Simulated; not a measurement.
**HfF4: what a guessed cell relaxes into**

Where does this trial cell of HfF4 go when cell and atoms are let free?

Method: DFT PBE+D3(BJ), scalar-relativistic, plane waves, PAW.

## Step 1: The structure to begin with

It takes space group P4/mmm (No. 123, tetragonal). Conventional cell: a = 3.503 Å, b = 3.503 Å, c = 4.867 Å, α = 90.00°, β = 90.00°, γ = 90.00°. Hf (site symmetry 4/mmm) is surrounded by 8 F at 2.11 Å. F (site symmetry 2mm) is surrounded by 2 Hf at 2.11 Å.

Coordinates:

```xyz
5
Lattice="3.5031 0.0000 0.0000 0.0000 3.5031 0.0000 0.0000 0.0000 4.8667" Properties=species:S:1:pos:R:3 pbc="T T T"
Hf    1.7515    1.7515    0.0000
F     1.7515    0.0000    1.1733
F     0.0000    1.7515    3.6933
F     1.7515    0.0000    3.6933
F     0.0000    1.7515    1.1733
```

Recipe of the guess: sheets of the HoF4 type stacked in turn (P4/mmm, No. 123). The dimensions are guesses.

## Step 2: A first look at the guess

Input file input.yaml:

```yaml
crystal:
  lattice:
    - [3.50306304, 0.0, 0.0]
    - [0.0, 3.50306304, 0.0]
    - [0.0, 0.0, 4.86668024]
  atoms:
    - { symbol: Hf, position: [0.5, 0.5, 0.0] }
    - { symbol: F, position: [0.5, 0.0, 0.24109661] }
    - { symbol: F, position: [0.0, 0.5, 0.75890339] }
    - { symbol: F, position: [0.5, 0.0, 0.75890339] }
    - { symbol: F, position: [0.0, 0.5, 0.24109661] }
basis:
  ecutwfc: 420
kpoints:
  mp_grid: { grid: [6, 6, 4] }
hamiltonian:
  xc: pbe
  dispersion: d3bj
scf:
  occupations: { method: gaussian, width: 0.1 }
  lower_state_search: "off"
output:
  forces: true
  stress: true
  eigenvalues: true
```

The run is started by

```sh
dft run input.yaml --threads 1 --pin off --max-ram 2048MiB --backend cpu --events-out ev --progress --plain --runs-dir out
```

Log, shortened:

```text
Warning: RAYON_NUM_THREADS=1 ignored (pool sized by the plan → 1); use --threads N
[...]
Pseudopotentials: kind: paw
Pseudopotential: Hf, paw, valence charge 26, recommended cutoff 420 eV (normal), Hf.paw
Pseudopotential: F, paw, valence charge 7, recommended cutoff 420 eV (normal), F.paw
Functional definition: PBE
[...]
Crystal: 5 atoms, lattice volume = 59.721 Å³
Basis set: ecut = 420 eV, 1157 PW (Γ), exchange–correlation on 48×48×72 points (8 copies of the dense FFT grid, shifted against one another)
Bands: 33, of which v1, the nominal top of the filled ones, is band 27 counted from 1 (26 counted from 0)
Symmetry: 16 space group operations
Space group: P4/mmm (ITA 123), of the structure as read, at distance tolerance 3.9e-5 Å
k-points: 30 of 144
[...]
SCF iter   1: F=—  HF=-18961.977402 eV  |F-HF|=—  |Δ(HF+E_count)|=         —  Δρ=3.81e-3  dr2=1.01e-2  ethr=1.77e-3  ⟨swp⟩=5.3  Hψ=3567  notcnv=0
[...]
SCF iter   7: F=-18961.977307 eV  HF=-18961.977307 eV  |F-HF|=7.60e-8  |Δ(HF+E_count)|=   9.35e-7  Δρ=7.69e-6  dr2=5.82e-8  ethr=1.85e-10  ⟨swp⟩=6.5  Hψ=4360  notcnv=0
[...]
SCF converged after 7 iterations
Free energy (F): -18961.977307 eV
[...]
E sigma→0 (E₀):  -18961.977307 eV
Fermi energy:    9.456668 eV
[...]
--- Forces (eV/Å), atoms counted from 1 ---
  atom   1  Hf     0.00000000     0.00000000     0.00000000
  atom   2  F      0.00000000     0.00000000    -0.18624122
  atom   3  F      0.00000000     0.00000000     0.18624122
  atom   4  F      0.00000000     0.00000000     0.18624122
  atom   5  F      0.00000000     0.00000000    -0.18624122
[...]
--- Stress (GPa, compression-positive) ---
        6.775188       0.000000       0.000000
        0.000000       6.775188       0.000000
        0.000000       0.000000       6.368140
  P = ⅓ Tr σ = 6.6395 GPa (66.395 kbar)
--- Band table (eV; the first three rows and the last of 30) ---
[...]
```

Wall time 1.7 s (1 thread of Intel Xeon 6975P-C (Granite Rapids), shared host); peak memory 0.44 GiB.

The probe gives pressure 6.6 GPa, largest force 0.19 eV/Å, gap on this mesh 5.72 eV. A cheap, loose relaxation comes first.

## Step 3: Rough relaxation on the coarse mesh

input.yaml, as its differences from that of step 2:

```diff
@@ -25 +25,6 @@
   eigenvalues: true
+relax:
+  adjacent_minimum: "off"
+  f_tol: 0.04
+  max_steps: 70
+  cell: { stress_tol: 0.4 }
```

The run is started by

```sh
dft run input.yaml --threads 1 --pin off --max-ram 2048MiB --backend cpu --events-out ev --progress --plain --runs-dir out
```

Log:

```text
Warning: RAYON_NUM_THREADS=1 ignored (pool sized by the plan → 1); use --threads N
Engine: dft, x86_64-unknown-linux-gnu
[... 4 set-up lines as earlier in the session ...]
  parameter kappa = 0.804
  parameter beta = 0.06672455060314922
  exchange = pbe_x(kappa = kappa, mu = beta*pi^2/3)
  correlation = pbe_c(beta = beta)
Crystal: 5 atoms, lattice volume = 59.721 Å³
Basis set: ecut = 420 eV, 1157 PW (Γ), exchange–correlation on 48×48×72 points (8 copies of the dense FFT grid, shifted against one another)
Bands: 33, of which v1, the nominal top of the filled ones, is band 27 counted from 1 (26 counted from 0)
[... 2 set-up lines as earlier in the session ...]
k-points: 30 of 144
Non-local potential: Hf, projectors of the file, l = 0: 3, l = 1: 2, l = 2: 2, l = 3: 3
Non-local potential: F, projectors of the file, l = 0: 2, l = 1: 2, l = 2: 1
PAW form: soft (Blöchl's): semilocal exchange-correlation on the pseudo side does not see the compensation charge
PAW one-centre angular grid: Hf, 590 points (default); XC on 64 Gauss nodes
PAW one-centre angular grid: F, 110 points (default); XC on 64 Gauss nodes
Initial density: superposition of atomic densities (neutral atoms: chi_scale 0, normalization atom), corrected by the library's trained network
Initial wavefunctions: pseudopotential atomic-orbital guess
Functional: x = pbe(κ = 0.804, μ = 0.2195149727645171), c = pbe(β = 0.06672455060314922)
SCF iter   1: F=—  HF=-18961.977403 eV  |F-HF|=—  |Δ(HF+E_count)|=         —  Δρ=3.81e-3  dr2=1.01e-2  ethr=1.77e-3  ⟨swp⟩=5.3  Hψ=3567  notcnv=0
preconditioner: auto → Resta (q_TF=auto, 2.683 Å⁻¹)  ε∞=4.3  [insulator: Δε(μ)=5.787 eV  Ē_g=18.951 eV  σ=0.100 eV  W_gap=1.00  n_scr=20 (ndim 8)  ℏωp=34.6 eV  f_vac=0.206  D(μ)=0.00/eV (n_scr^D=0)  ε∞_Penn≈4.3]
SCF iter   2: F=—  HF=-18961.976916 eV  |F-HF|=—  |Δ(HF+E_count)|=   4.86e-4  Δρ=1.60e-3  dr2=1.16e-3  ethr=1.86e-5  ⟨swp⟩=2.3  Hψ=1756  notcnv=0
SCF iter   3: F=—  HF=-18961.977193 eV  |F-HF|=—  |Δ(HF+E_count)|=   2.77e-4  Δρ=6.82e-4  dr2=3.57e-4  ethr=2.15e-6  ⟨swp⟩=2.6  Hψ=1596  notcnv=0
SCF iter   4: F=—  HF=-18961.977366 eV  |F-HF|=—  |Δ(HF+E_count)|=   1.73e-4  Δρ=1.99e-4  dr2=2.02e-5  ethr=6.62e-7  ⟨swp⟩=2.2  Hψ=1747  notcnv=0
SCF iter   5: F=—  HF=-18961.977300 eV  |F-HF|=—  |Δ(HF+E_count)|=   6.61e-5  Δρ=8.10e-5  dr2=4.29e-6  ethr=3.75e-8  ⟨swp⟩=2.0  Hψ=1698  notcnv=0
SCF iter   6: F=—  HF=-18961.977306 eV  |F-HF|=—  |Δ(HF+E_count)|=   6.13e-6  Δρ=2.42e-5  dr2=5.43e-7  ethr=7.94e-9  ⟨swp⟩=2.0  Hψ=1417  notcnv=0
SCF iter   7: F=-18961.977307 eV  HF=-18961.977307 eV  |F-HF|=7.60e-8  |Δ(HF+E_count)|=   9.35e-7  Δρ=7.69e-6  dr2=5.81e-8  ethr=1.85e-10  ⟨swp⟩=8.9  Hψ=4506  notcnv=0
SCF 1 converged in 7 iterations: F = -18961.977307 eV  dr2 = 5.81e-8
relax step   1: F+E_penalty+E_count = -18961.97730676 eV  Δ(F+E_penalty+E_count) = +0.000e0 eV  max|allowed force component| = 1.862e-1 eV/Å  Δτ_max = 0.0000 Å  P = +6.640 GPa  Ω = 59.721 Å³  (7 SCF iters, dr2 threshold 1.00e-7 eV, accepted)
Crystal: 5 atoms, lattice volume = 65.339 Å³
Basis set: ecut = 420 eV, 1261 PW (Γ), exchange–correlation on 48×48×72 points (8 copies of the dense FFT grid, shifted against one another)
Initial density: handed on by an earlier stage of this run
Initial wavefunctions: those handed on with the density
iter 1 solved again at ethr=6.39e-4 eV; its pass at ethr=3.10e-3 eV (dr2=3.45e-1 eV) is discarded
SCF iter   1: F=—  HF=-18962.189503 eV  |F-HF|=—  |Δ(HF+E_count)|=         —  Δρ=1.76e-2  dr2=3.43e-1  ethr=6.39e-4  ⟨swp⟩=1.0  Hψ=4535  notcnv=0
preconditioner: auto → Resta (q_TF=auto, 2.643 Å⁻¹)  ε∞=4.1  [insulator: Δε(μ)=6.124 eV  Ē_g=18.820 eV  σ=0.100 eV  W_gap=1.00  n_scr=20 (ndim 8)  ℏωp=33.1 eV  f_vac=0.264  D(μ)=0.00/eV (n_scr^D=0)  ε∞_Penn≈4.1]
SCF iter   2: F=—  HF=-18962.090925 eV  |F-HF|=—  |Δ(HF+E_count)|=   9.86e-2  Δρ=8.66e-3  dr2=8.65e-2  ethr=6.35e-4  ⟨swp⟩=2.1  Hψ=1498  notcnv=0
SCF iter   3: F=—  HF=-18962.057223 eV  |F-HF|=—  |Δ(HF+E_count)|=   3.37e-2  Δρ=4.12e-3  dr2=1.53e-2  ethr=1.60e-4  ⟨swp⟩=2.1  Hψ=1733  notcnv=0
SCF iter   4: F=—  HF=-18962.051850 eV  |F-HF|=—  |Δ(HF+E_count)|=   5.37e-3  Δρ=1.51e-3  dr2=1.53e-3  ethr=2.83e-5  ⟨swp⟩=2.0  Hψ=1835  notcnv=0
SCF iter   5: F=—  HF=-18962.051671 eV  |F-HF|=—  |Δ(HF+E_count)|=   1.79e-4  Δρ=4.72e-4  dr2=2.40e-4  ethr=2.83e-6  ⟨swp⟩=2.6  Hψ=1794  notcnv=0
SCF iter   6: F=—  HF=-18962.051662 eV  |F-HF|=—  |Δ(HF+E_count)|=   9.69e-6  Δρ=2.10e-4  dr2=2.12e-5  ethr=4.44e-7  ⟨swp⟩=2.0  Hψ=1799  notcnv=0
SCF iter   7: F=—  HF=-18962.051685 eV  |F-HF|=—  |Δ(HF+E_count)|=   2.31e-5  Δρ=6.67e-5  dr2=3.00e-6  ethr=3.93e-8  ⟨swp⟩=2.0  Hψ=1720  notcnv=0
SCF iter   8: F=-18962.051688 eV  HF=-18962.051688 eV  |F-HF|=6.49e-8  |Δ(HF+E_count)|=   3.21e-6  Δρ=1.12e-5  dr2=9.29e-8  ethr=9.26e-10  ⟨swp⟩=7.5  Hψ=4939  notcnv=0
SCF 2 converged in 8 iterations: F = -18962.051688 eV  dr2 = 9.29e-8
relax step   2: F+E_penalty+E_count = -18962.05168785 eV  Δ(F+E_penalty+E_count) = -7.438e-2 eV  max|allowed force component| = 2.944e-1 eV/Å  Δτ_max = 0.0813 Å  P = -0.032 GPa  Ω = 65.339 Å³  energy of the carried Pulay correction = -2.863e-2 eV  (8 SCF iters, dr2 threshold 5.00e-7 eV, accepted)
Crystal: 5 atoms, lattice volume = 64.689 Å³
Basis set: ecut = 420 eV, 1253 PW (Γ), exchange–correlation on 48×48×72 points (8 copies of the dense FFT grid, shifted against one another)
iter 1 solved again at ethr=1.74e-5 eV; its pass at ethr=3.10e-3 eV (dr2=9.39e-3 eV) is discarded
SCF iter   1: F=—  HF=-18962.073901 eV  |F-HF|=—  |Δ(HF+E_count)|=         —  Δρ=3.22e-3  dr2=8.88e-3  ethr=1.74e-5  ⟨swp⟩=1.8  Hψ=4409  notcnv=0
preconditioner: auto → Resta (q_TF=auto, 2.647 Å⁻¹)  ε∞=4.2  [insulator: Δε(μ)=5.594 eV  Ē_g=18.746 eV  σ=0.100 eV  W_gap=1.00  n_scr=20 (ndim 8)  ℏωp=33.3 eV  f_vac=0.248  D(μ)=0.00/eV (n_scr^D=0)  ε∞_Penn≈4.2]
SCF iter   2: F=—  HF=-18962.071625 eV  |F-HF|=—  |Δ(HF+E_count)|=   2.28e-3  Δρ=1.42e-3  dr2=1.61e-3  ethr=1.64e-5  ⟨swp⟩=2.0  Hψ=1221  notcnv=0
SCF iter   3: F=—  HF=-18962.071113 eV  |F-HF|=—  |Δ(HF+E_count)|=   5.11e-4  Δρ=5.40e-4  dr2=3.63e-4  ethr=2.99e-6  ⟨swp⟩=2.0  Hψ=1557  notcnv=0
SCF iter   4: F=—  HF=-18962.071076 eV  |F-HF|=—  |Δ(HF+E_count)|=   3.70e-5  Δρ=2.03e-4  dr2=2.94e-5  ethr=6.72e-7  ⟨swp⟩=2.0  Hψ=1777  notcnv=0
SCF iter   5: F=—  HF=-18962.071074 eV  |F-HF|=—  |Δ(HF+E_count)|=   2.75e-6  Δρ=8.69e-5  dr2=7.56e-6  ethr=5.45e-8  ⟨swp⟩=2.5  Hψ=1697  notcnv=0
SCF iter   6: F=-18962.071074 eV  HF=-18962.071073 eV  |F-HF|=4.67e-7  |Δ(HF+E_count)|=   5.22e-8  Δρ=2.62e-5  dr2=3.62e-7  ethr=9.26e-10  ⟨swp⟩=4.5  Hψ=5005  notcnv=0
SCF 3 converged in 6 iterations: F = -18962.071074 eV  dr2 = 3.62e-7
relax step   3: F+E_penalty+E_count = -18962.07107392 eV  Δ(F+E_penalty+E_count) = -1.939e-2 eV  max|allowed force component| = 5.228e-2 eV/Å  Δτ_max = 0.0115 Å  P = +0.518 GPa  Ω = 64.689 Å³  energy of the carried Pulay correction = -2.545e-2 eV  (6 SCF iters, dr2 threshold 5.00e-7 eV, accepted)
[... 8 lines left out ...]
relax step   4: F+E_penalty+E_count = -18962.07085441 eV  Δ(F+E_penalty+E_count) = +2.195e-4 eV  max|allowed force component| = 1.380e-2 eV/Å  Δτ_max = 0.0005 Å  P = +0.164 GPa  Ω = 64.807 Å³  energy of the carried Pulay correction = -2.603e-2 eV  (4 SCF iters, dr2 threshold 5.00e-7 eV, accepted)
[... 10 lines left out ...]
relax step   5: F+E_penalty+E_count = -18962.12016188 eV  Δ(F+E_penalty+E_count) = -4.931e-2 eV  max|allowed force component| = 1.884e-2 eV/Å  Δτ_max = 0.0000 Å  P = +1.551 GPa  Ω = 64.807 Å³  stress off target by 2.19e0 GPa  SCF on the basis re-selected at this cell (its energy is not comparable with the rows above)  (6 SCF iters)
[... 13 lines left out ...]
relax step   6: F+E_penalty+E_count = -18962.12373570 eV  Δ(F+E_penalty+E_count) = -3.574e-3 eV  max|allowed force component| = 1.592e-2 eV/Å  Δτ_max = 0.0142 Å  P = +0.454 GPa  Ω = 66.054 Å³  energy of the carried Pulay correction = -6.582e-3 eV  (7 SCF iters, dr2 threshold 5.00e-7 eV, accepted)
[... 12 lines left out ...]
relax step   7: F+E_penalty+E_count = -18962.12068062 eV  Δ(F+E_penalty+E_count) = +3.055e-3 eV  max|allowed force component| = 1.854e-3 eV/Å  Δτ_max = 0.0153 Å  P = +0.016 GPa  Ω = 67.102 Å³  energy of the carried Pulay correction = -1.298e-2 eV  (7 SCF iters, dr2 threshold 5.00e-7 eV, accepted)
[... 9 lines left out ...]
relax step   8: F+E_penalty+E_count = -18962.13592059 eV  Δ(F+E_penalty+E_count) = -1.524e-2 eV  max|allowed force component| = 3.817e-4 eV/Å  Δτ_max = 0.0000 Å  P = +0.176 GPa  Ω = 67.102 Å³  stress off target by 5.64e-1 GPa  SCF on the basis re-selected at this cell (its energy is not comparable with the rows above)  (6 SCF iters)
[... 11 lines left out ...]
relax step   9: F+E_penalty+E_count = -18962.13401858 eV  Δ(F+E_penalty+E_count) = +1.902e-3 eV  max|allowed force component| = 1.276e-3 eV/Å  Δτ_max = 0.0102 Å  P = +0.027 GPa  Ω = 67.783 Å³  energy of the carried Pulay correction = -3.342e-3 eV  (6 SCF iters, dr2 threshold 5.00e-7 eV, accepted)
iter 1 solved again at ethr=3.74e-7 eV; its pass at ethr=3.10e-3 eV (dr2=2.02e-4 eV) is discarded
SCF iter   1: F=—  HF=-18962.137207 eV  |F-HF|=—  |Δ(HF+E_count)|=         —  Δρ=1.51e-4  dr2=2.37e-6  ethr=3.74e-7  ⟨swp⟩=3.0  Hψ=5910  notcnv=0
preconditioner: auto → Resta (q_TF=auto, 2.627 Å⁻¹)  ε∞=4.0  [insulator: Δε(μ)=5.666 eV  Ē_g=18.678 eV  σ=0.100 eV  W_gap=1.00  n_scr=20 (ndim 8)  ℏωp=32.5 eV  f_vac=0.275  D(μ)=0.00/eV (n_scr^D=0)  ε∞_Penn≈4.0]
SCF iter   2: F=—  HF=-18962.137582 eV  |F-HF|=—  |Δ(HF+E_count)|=   3.75e-4  Δρ=6.85e-5  dr2=6.70e-7  ethr=4.40e-9  ⟨swp⟩=2.0  Hψ=1721  notcnv=0
SCF iter   3: F=—  HF=-18962.137591 eV  |F-HF|=—  |Δ(HF+E_count)|=   8.44e-6  Δρ=2.72e-5  dr2=1.05e-7  ethr=1.24e-9  ⟨swp⟩=2.6  Hψ=1705  notcnv=0
SCF iter   4: F=—  HF=-18962.137592 eV  |F-HF|=—  |Δ(HF+E_count)|=   1.11e-6  Δρ=2.64e-6  dr2=1.09e-8  ethr=1.94e-10  ⟨swp⟩=2.0  Hψ=1563  notcnv=0
SCF iter   5: F=—  HF=-18962.137592 eV  |F-HF|=—  |Δ(HF+E_count)|=  9.64e-10  Δρ=2.00e-6  dr2=5.22e-9  ethr=5.93e-12  ⟨swp⟩=5.3  Hψ=3891  notcnv=0
SCF iter   6: F=-18962.137592 eV  HF=-18962.137592 eV  |F-HF|=6.18e-11  |Δ(HF+E_count)|=   1.94e-9  Δρ=8.40e-7  dr2=1.05e-9  ethr=5.93e-12  ⟨swp⟩=4.1  Hψ=3306  notcnv=0
SCF 10 converged in 6 iterations: F = -18962.137592 eV  dr2 = 1.05e-9
relax step  10: F+E_penalty+E_count = -18962.13759190 eV  Δ(F+E_penalty+E_count) = -3.573e-3 eV  max|allowed force component| = 9.322e-4 eV/Å  Δτ_max = 0.0000 Å  P = +0.061 GPa  Ω = 67.783 Å³  stress off target by 2.21e-1 GPa  SCF on the basis re-selected at this cell (its energy is not comparable with the rows above)  (6 SCF iters)
basis re-selected at this cell: Δ(F+E_penalty+E_count) = -3.573e-3 eV, ΔP = +0.035 GPa vs the last step (what re-selecting the basis moved, of the pressure what is left beyond the Pulay correction that the steps carried, after the strain that the cell walked since its last selection, with what the two solves' SCF thresholds leave and, on support functions, any second-order correction that the steps lacked; it is no measure of the basis error at this ecutwfc). This SCF's stress stands 2.21e-1 GPa from its target on what of the cell is left free (relax.cell.stress_tol is 4.00e-1 GPa) and its largest allowed force component is 9.32e-4 eV/Å (relax.f_tol is 4.00e-2 eV/Å): within both
SCF converged after 6 iterations
Free energy (F): -18962.137592 eV
Harris-Foulkes:  -18962.137592 eV  (|F-HF|=6.18e-11)
Internal energy: -18962.137592 eV  (E = F + TS)
E sigma→0 (E₀):  -18962.137592 eV
Fermi energy:    7.485598 eV
--- Per-component energies (eV) ---
  E_band       = -407.324046
  E_kinetic    = 1240.999546
  E_local      = -10262.735034  (includes V_loc(G=0)·N_el)
  E_nonlocal   = -949.842907
  E_hartree    = 4535.619984
  E_xc         = -616.818529
  E_vxc        = -672.177328  (∫ρ·V_xc dr)
  E_paw        = -7727.354648  (= ΣΔE_a)
  E_vpaw       = 1165.180861  (= ΣTr[D̂ρ^β])
  E_aug_tail   = 0.008314  (compensation charges beyond the density's cutoff)
  E_ewald      = -5181.508442
  E_disp       = -0.505875  (pairwise vdW)
  E_smearing   = -0.000000  (= −TS)
  E_closure    = 0.000000  (closes the sum)
  Σ components = -18962.137592   (vs F -18962.137592, Δ=0.00e0)
--- Forces (eV/Å), atoms counted from 1 ---
  atom   1  Hf     0.00000000     0.00000000     0.00000000
  atom   2  F      0.00000000     0.00000000    -0.00093217
  atom   3  F      0.00000000     0.00000000     0.00093217
  atom   4  F      0.00000000     0.00000000     0.00093217
  atom   5  F     -0.00000000     0.00000000    -0.00093217
  max |Σ_I F_I| component: 1.08e-19 eV/Å
--- Stress (GPa, compression-positive) ---
       -0.018725       0.000000       0.000000
        0.000000      -0.018725       0.000000
        0.000000       0.000000       0.221164
  P = ⅓ Tr σ = 0.0612 GPa (0.612 kbar)
--- Band table (eV; the first three rows and the last of 30) ---
  k-point 0: bands = ["-55.7262", "-24.5802", "-24.2886", "-24.2886", "-16.9526", "-16.0934", "-15.7297", "-15.4025", "-5.6019", "-5.6019", "-5.5835", "-5.5625", "-5.5625", "-5.5607", "-5.5032", "0.2452", "0.3507", "0.3507", "1.1802", "1.7318", "1.7318", "3.7007", "3.7007", "3.7153", "3.9275", "3.9275", "4.2410", "10.4574", "10.4681", "12.2154", "14.0958", "14.8302", "14.8302"]
  k-point 1: bands = ["-55.7262", "-24.5810", "-24.2886", "-24.2886", "-16.9300", "-16.0796", "-15.7568", "-15.4192", "-5.6018", "-5.6018", "-5.5846", "-5.5625", "-5.5625", "-5.5608", "-5.5040", "0.3239", "0.3239", "0.4412", "1.2919", "1.7675", "1.7675", "3.3877", "3.7123", "3.7123", "3.9100", "3.9100", "4.0795", "10.4694", "10.5165", "12.7096", "14.1653", "14.8115", "14.8115"]
  k-point 2: bands = ["-55.7262", "-24.5817", "-24.2886", "-24.2886", "-16.9062", "-16.0649", "-15.7850", "-15.4367", "-5.6018", "-5.6018", "-5.5857", "-5.5624", "-5.5624", "-5.5608", "-5.5047", "0.2986", "0.2986", "0.6828", "1.4167", "1.8027", "1.8027", "3.0225", "3.7258", "3.7258", "3.8909", "3.8909", "3.9069", "10.4707", "10.5774", "13.5340", "14.2340", "14.7930", "14.7930"]
  k-point 29: bands = ["-55.7149", "-24.6966", "-24.6966", "-24.3591", "-15.9813", "-15.9813", "-15.6511", "-15.6511", "-5.6199", "-5.6016", "-5.5882", "-5.5882", "-5.5823", "-5.5537", "-5.5537", "-0.2151", "0.3388", "1.3847", "1.7792", "2.0988", "2.2937", "2.2937", "3.2220", "3.2220", "3.4879", "4.3745", "4.6324", "10.6854", "10.8756", "12.2499", "12.2499", "14.0157", "17.6838"]
--- Relaxed structure (7 steps of the walk, 7 accepted, 3 SCFs on fresh bases) ---
  F+E_penalty+E_count = -18962.13759190 eV   max|allowed force component| = 9.322e-4 eV/Å   (the final SCF, on the basis selected at the relaxed cell)
  cell:  # Å, volume = 67.7828 Å³
    - [3.564106229701116, -1.4243026580417984e-33, 0.0]
    - [-1.4243026580417984e-33, 3.564106229701116, 0.0]
    - [0.0, 0.0, 5.336027536643036]
  atoms:
    - { symbol: Hf, position: [0.49999999999999994, 0.49999999999999994, 4.3219445513064547e-19] }
    - { symbol: F, position: [0.49999999999999994, -4.445523526660161e-36, 0.21868228854355076] }
    - { symbol: F, position: [-5.755557029685588e-36, 0.49999999999999994, 0.7813177114564491] }
    - { symbol: F, position: [0.49999999999999994, -7.881676977218718e-36, 0.7813177114564491] }
    - { symbol: F, position: [-5.755557029685588e-36, 0.49999999999999994, 0.21868228854355076] }
```

It took 24 s on 1 thread of Intel Xeon 6975P-C (Granite Rapids), shared host; peak memory 0.48 GiB.

The steps of the relaxation:

| step | energy from step 1 (eV/cell) | largest force component (eV/Å) | pressure (GPa) | volume (Å³) |
| --- | --- | --- | --- | --- |
| 1 | 0.0000 | 0.1862 | 6.64 | 59.72 |
| 2 | -0.0744 | 0.2944 | -0.03 | 65.34 |
| 3 | -0.0938 | 0.0523 | 0.52 | 64.69 |
| 4 | -0.0935 | 0.0138 | 0.16 | 64.81 |
| 5 | -0.1429 | 0.0188 | 1.55 | 64.81 |
| 6 | -0.1464 | 0.0159 | 0.45 | 66.05 |
| 7 | -0.1434 | 0.0019 | 0.02 | 67.10 |
| 8 | -0.1586 | 0.0004 | 0.18 | 67.10 |
| 9 | -0.1567 | 0.0013 | 0.03 | 67.78 |
| 10 | -0.1603 | 0.0009 | 0.06 | 67.78 |

Step 1 is the start. Steps 5, 8, 10 each repeat the geometry before them on a plane-wave basis chosen anew, so the energy can jump there without any move. The walk judges its steps with a correction for the finite basis (Pulay term) that this column leaves out, so accepted steps can climb here and lower ones be refused.

|  | before | after | change |
| --- | --- | --- | --- |
| a (Å) | 3.503 | 3.564 | +1.7 % |
| b (Å) | 3.503 | 3.564 | +1.7 % |
| c (Å) | 4.867 | 5.336 | +9.6 % |
| volume (Å³/atom) | 11.94 | 13.56 | +13.5 % |
| shortest distance (Å) | 2.108 | 2.130 | +1.0 % |
| space group (0.01 Å) | P4/mmm | P4/mmm | same |

Forces and stress were held to the start's 16 operations: a distortion of lower symmetry was not tested.

(Continued in part 2 of 2.)
